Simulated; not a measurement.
Input

```yaml
crystal:
  lattice:
    - [5.9600598734, 0.0, 0.0]
    - [-2.9800299367, 5.1615632584, 0.0]
    - [0.0, 0.0, 4.8627178]
  atoms:
    - { symbol: Se, position: [0.1596740353, 0.0, 0.3333333333] }
    - { symbol: Se, position: [1.0, 0.1596740353, 0.6666666667] }
    - { symbol: Se, position: [0.8403259647, 0.8403259647, 0.0] }
hamiltonian:
  xc: rpbe
  pseudopotentials:
    kind: paw
    paw:
      Se: "pseudopotentials/Se.paw"
basis:
  ecutwfc: 420
  fft_grid_basis: typed
kpoints:
  mp_grid: { grid: [6, 6, 6], shift: [0, 0, 0] }
magnetization:
  spin_polarized: false
scf:
  occupations: { method: fermi_dirac, width: 0.05 }
output:
  stress: true
```

Terminal output

```
Engine: dft, x86_64-unknown-linux-gnu
Pseudopotentials: kind: paw
Pseudopotential: Se, paw, valence charge 16, recommended cutoff 420 eV (normal) 
Functional definition: RPBE
  parameter kappa = 0.804
  parameter beta = 0.06672455060314922
  exchange = rpbe_x(kappa = kappa, mu = beta*pi^2/3)
  correlation = pbe_c(beta = beta)
Crystal: 3 atoms, lattice volume = 149.593 Å³
Basis set: ecut = 420 eV, 2909 PW (Γ)
Bands: 28, of which v1, the nominal top of the filled ones, is band 24 counted from 1 (23 counted from 0)
Symmetry: 6 space group operations
Space group: P3121 (ITA 152), of the structure as read, at distance tolerance 5.3e-5 Å
k-points: 34 of 216 (time reversal used)
Non-local potential: Se, projectors of the file, l = 0: 2, l = 1: 2, l = 2: 3, l = 3: 1
PAW form: soft (Blöchl's): semilocal exchange-correlation on the pseudo side does not see the compensation charge
PAW frozen core: Se, regenerated for the run's functional, and the local potential with it (the file was generated under x = pbe(κ = 0.804, μ = 0.2195149727645171), c = pbe(β = 0.06672455060314922))
PAW one-centre angular grid: Se, 590 points (default); XC on 64 Gauss nodes
Initial density: superposition of atomic densities (neutral atoms: chi_scale 0, normalization atom), corrected by the library's trained network
Initial wavefunctions: pseudopotential atomic-orbital guess
Functional: x = rpbe, c = pbe(β = 0.06672455060314922)
SCF iter   1: F=—  HF=-16425.539605 eV  |F-HF|=—  |Δ(HF+E_count)|=         —  Δρ=2.03e-3  dr2=4.27e-3  ethr=1.77e-3  ⟨swp⟩=6.4  Hψ=4130  notcnv=0
SCF iter   2: F=—  HF=-16425.541105 eV  |F-HF|=—  |Δ(HF+E_count)|=   1.50e-3  Δρ=1.07e-3  dr2=1.04e-3  ethr=8.89e-6  ⟨swp⟩=2.0  Hψ=2012  notcnv=0
SCF iter   3: F=—  HF=-16425.541851 eV  |F-HF|=—  |Δ(HF+E_count)|=   7.46e-4  Δρ=2.38e-4  dr2=7.49e-5  ethr=2.16e-6  ⟨swp⟩=2.0  Hψ=1394  notcnv=0
SCF iter   4: F=—  HF=-16425.541883 eV  |F-HF|=—  |Δ(HF+E_count)|=   3.20e-5  Δρ=5.44e-5  dr2=6.61e-6  ethr=1.56e-7  ⟨swp⟩=2.0  Hψ=1768  notcnv=0
SCF iter   5: F=—  HF=-16425.541884 eV  |F-HF|=—  |Δ(HF+E_count)|=   6.61e-7  Δρ=2.06e-5  dr2=8.43e-7  ethr=1.38e-8  ⟨swp⟩=2.9  Hψ=1708  notcnv=0
SCF iter   6: F=-16425.541884 eV  HF=-16425.541884 eV  |F-HF|=3.07e-9  |Δ(HF+E_count)|=   1.39e-8  Δρ=4.01e-6  dr2=4.17e-8  ethr=2.08e-10  ⟨swp⟩=3.0  Hψ=3935  notcnv=0
SCF 1 converged in 6 iterations: F = -16425.541884 eV  dr2 = 4.17e-8
SCF converged after 6 iterations
Free energy (F): -16425.541884 eV
Harris-Foulkes:  -16425.541884 eV  (|F-HF|=3.07e-9)
Internal energy: -16425.541884 eV  (E = F + TS)
E sigma→0 (E₀):  -16425.541884 eV
Fermi energy:    1.970031 eV
--- Per-component energies (eV) ---
  E_band       = -1478.398418
  E_kinetic    = 352.626578
  E_local      = -10817.737710  (includes V_loc(G=0)·N_el)
  E_nonlocal   = -1788.877092
  E_hartree    = 5203.863141
  E_xc         = -311.643181
  E_vxc        = -291.753444  (∫ρ·V_xc dr)
  E_paw        = -5751.925324  (= ΣΔE_a)
  E_vpaw       = 659.609928  (= ΣTr[D̂ρ^β])
  E_aug_tail   = -0.001780  (compensation charges beyond the density's cutoff)
  E_ewald      = -3311.022718
  E_core_change = -0.823797  (= ΣΔE_core)
  E_smearing   = -0.000000  (= −TS)
  E_closure    = 0.000000  (closes the sum)
  Σ components = -16425.541884   (vs F -16425.541884, Δ=0.00e0)
--- Stress (GPa, compression-positive) ---
        1.641725       0.000000      -0.000000
        0.000000       1.641725       0.000000
       -0.000000       0.000000       3.438608
  P = ⅓ Tr σ = 2.2407 GPa (22.407 kbar)
```

The RPBE equation of state behind this (3 atoms in its input) needed 2.5 s of wall time on 4 threads (processor not recorded). The program was a development build.
